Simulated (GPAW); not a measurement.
**CrB in GPAW: convergence with plane-wave cutoff (eV)**

CrB:

```
CELL_PARAMETERS angstrom
0.00000 2.07968 2.07968
2.07968 0.00000 2.07968
2.07968 2.07968 0.00000
ATOMIC_POSITIONS crystal
Cr 0.50000 0.50000 0.50000
B 0.00000 0.00000 0.00000
```

The cell was built by a generator and needn't be a form met in nature.

```yaml
Program: GPAW 26.7.0
Task: convergence study
Functional: LDA
Potentials_or_basis: the program's PAW data sets (release 1.2.1) made for this functional
Cutoff: 300 eV
Basis: pw
k_mesh: 8 × 8 × 8
Occupations: fermi-dirac, width 0.05 eV
Spin: collinear spin, ferromagnetic start
Starting_moments: "[3.0, 0.0] μB"
```

These are the settings of the first run; the series varies plane-wave cutoff (eV), with any setting tied to it.

Hardware: 1 thread of Arm Neoverse V2, on a shared host.

Question: The values tried are 300, 350, 400, 500, 600, 700, 800, 1000, 1200, loosest first. From which on does the energy stay within 1 meV/atom of the tightest run that finished?

Answer: From 1000 on.

```csv
plane-wave cutoff (eV),"energy less the tightest run, at zero smearing (meV/atom)",pressure (GPa),SCF cycles,CPU time (s),peak memory (GiB)
300,152.27,-18.95,15,6.6,0.12
350,86.29,-17.39,15,8.3,0.13
400,46.48,-15.42,15,8.6,0.13
500,24.03,-12.94,15,9.9,0.13
600,20.21,-13.26,15,17,0.14
700,11.38,-13.44,15,17,0.14
800,4.96,-13.21,15,18,0.15
1000,0.82,-12.92,15,35,0.18
1200,0.00,-12.85,15,34,0.19
```

Against the tightest run, the pressure stays within 0.1 GPa from 1000 on. The tightest run that finished is the yardstick and may itself not be fully converged.

Caveat, for the tightest run too: the starting moments collapsed, and a magnetic state may lie lower.
